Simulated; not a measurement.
Computed with DFT PBE, scalar-relativistic, plane waves, PAW, and for the lanthanide a 4f-in-core norm-conserving potential. Settings: cutoff 660 eV, Γ-centred meshes spaced at most about 0.3 Å⁻¹, and about 0.25 Å⁻¹ or finer for metals (2π included), Gaussian smearing. No spin polarisation.

Formation energies are uncorrected and refer to the elements' standard structures at the same level (O₂ as a molecule).

All energies are static (0 K, no zero-point motion). Larger cells and other orderings weren't all tried, so the list isn't exhaustive.

A search for Pr4O gave 4 distinct relaxed structures. Coordination counts Pr atoms around O (those within 1.25 times the shortest such distance or 1.15 times the sum of covalent radii, 1.27 where that leaves under three). Cells relaxed within their symmetry can be saddle points.

Question: Which structure of Pr4O came out lowest?

Answer: The one with space group Pm-3m (No. 221), reached from: Fe4N type (Pm-3m). It has a = 5.177 Å, 27.7 Å³/atom, no gap on the mesh. Around Pr on a site of symmetry 4/mmm lie 2 O at 2.59 Å and 12 Pr at 3.66 Å; around Pr on a site of symmetry m-3m lie 12 Pr at 3.66 Å; around O lie 6 Pr at 2.59 Å. Its energy over the elements is −1.06 eV/atom. It lies below the elements, which doesn't yet make it stable against other compounds or structures. An observed structure of this formula, if there is one, may be missing.

```
Pr O
1.0
     5.17683    0.00000    0.00000
     0.00000    5.17683    0.00000
     0.00000    0.00000    5.17683
Pr O
4 1
Direct
  0.00000 0.50000 0.50000
  0.50000 0.50000 0.00000
  0.50000 0.00000 0.50000
  0.00000 0.00000 0.00000
  0.50000 0.50000 0.50000
```

Question: How much higher is the P-43m structure with 33.2 Å³/atom and coordination O 4 (reached from: SnI4 type (P-43m))?

Answer: 69 meV/atom. It has no gap on its mesh.

Question: How much higher is the Im-3m structure with 27.0 Å³/atom and coordination O 8 (reached from: random cell)?

Answer: 0.63 eV/atom. It has no gap on its mesh.

Some candidate types were left out of the draw beforehand, so a known form may be missing.

The lanthanide is trivalent by construction, without f bands, f moments or other valences. The reference runs of the other elements, and any phases without the lanthanide, used 420 eV, which shifts energies against them by under 10 meV/atom. The lanthanide's reference is the lowest of its hcp, dhcp and fcc cells.
